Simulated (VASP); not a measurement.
VASP 6.6.1 run: BaH$_{2}$

INCAR

```
SIGMA = 0.4
NELM = 65
ENCUT = 520
LASPH = .TRUE.
EDIFF = 1E-7
ISIF = 2
PREC = Accurate
LREAL = .FALSE.
GGA = PE
ISMEAR = 1
LWAVE = .FALSE.
IBRION = -1
NBANDS = 13
LCHARG = .FALSE.
NSW = 0
```

KPOINTS

```
KPOINTS created by Atomic Simulation Environment
0
Gamma
6 6 6
0 0 0
```

POSCAR

```
Ba H
 1.0000000000000000
     0.0174000000000000    3.2094000000000000    3.1341999999999999
     3.1379000000000001    0.0333000000000000    3.1183000000000001
     3.1206999999999998    3.1762000000000001    0.0505000000000000
 Ba  H
   1   2
Cartesian
  3.2547048300000001  3.1968359999999998  6.0035969700000003
  1.5513093500000001  1.5033509100000002  1.4806454300000000
  4.7551624199999996  4.5953076900000003  4.6334527599999999
```

The recommended PBE PAW datasets give the neutral cell 12 valence electrons.

Command

```
mpirun -np 1 vasp_std
```

Task: Predict the outcome of this run.

Result: It converged. Results: gap between bands v and c on the k mesh 1.32 eV; least direct gap on the k mesh 1.96 eV; pressure 1.8 GPa; largest force 0.60 eV/Å. Band v is the last that the valence electrons fill when counted band by band, and c is the next.

OSZICAR

```
N       E                     dE             d eps       ncg     rms          rms(c)
DAV:   1     0.492267097954E+02    0.49227E+02   -0.50145E+03  2912   0.773E+02
DAV:   2    -0.771088131727E+01   -0.56938E+02   -0.53944E+02  3752   0.146E+02
DAV:   3    -0.108418489613E+02   -0.31310E+01   -0.31138E+01  4339   0.335E+01
DAV:   4    -0.109123060117E+02   -0.70457E-01   -0.70440E-01  3547   0.457E+00
DAV:   5    -0.109133399224E+02   -0.10339E-02   -0.10339E-02  4028   0.419E-01    0.570E+00
DAV:   6    -0.101281641321E+02    0.78518E+00   -0.43561E-01  3282   0.346E+00    0.303E+00
DAV:   7    -0.994564707903E+01    0.18252E+00   -0.57550E-01  3482   0.386E+00    0.798E-01
DAV:   8    -0.997094179851E+01   -0.25295E-01   -0.62462E-02  3152   0.150E+00    0.326E-01
DAV:   9    -0.997257274407E+01   -0.16309E-02   -0.87926E-03  3582   0.562E-01    0.201E-01
DAV:  10    -0.997310475781E+01   -0.53201E-03   -0.25046E-03  3127   0.253E-01    0.218E-02
DAV:  11    -0.997315738195E+01   -0.52624E-04   -0.21275E-04  3737   0.786E-02    0.206E-02
DAV:  12    -0.997315755956E+01   -0.17761E-06   -0.16342E-05  3292   0.236E-02    0.819E-03
DAV:  13    -0.997316026991E+01   -0.27103E-05   -0.68589E-06  3332   0.128E-02    0.303E-03
DAV:  14    -0.997316001834E+01    0.25157E-06   -0.89246E-07  3532   0.519E-03    0.412E-04
DAV:  15    -0.997316007308E+01   -0.54742E-07   -0.62745E-08  3494   0.154E-03
   1 F= -.99731601E+01 E0= -.99807292E+01  d E =0.227074E-01
```

One setting is odd (smearing far too wide), but here it hardly changes the result.

On sound settings PBE gives a gap of 1.32 eV on its mesh and a pressure of 1.8 GPa for the intended cell. This run's energy (σ→0) differs from it by -2 meV an atom.

The VASP run behind this (3 atoms in its input) took 37 s on one MPI rank of Intel Xeon 6975P-C. The host was shared with other jobs.
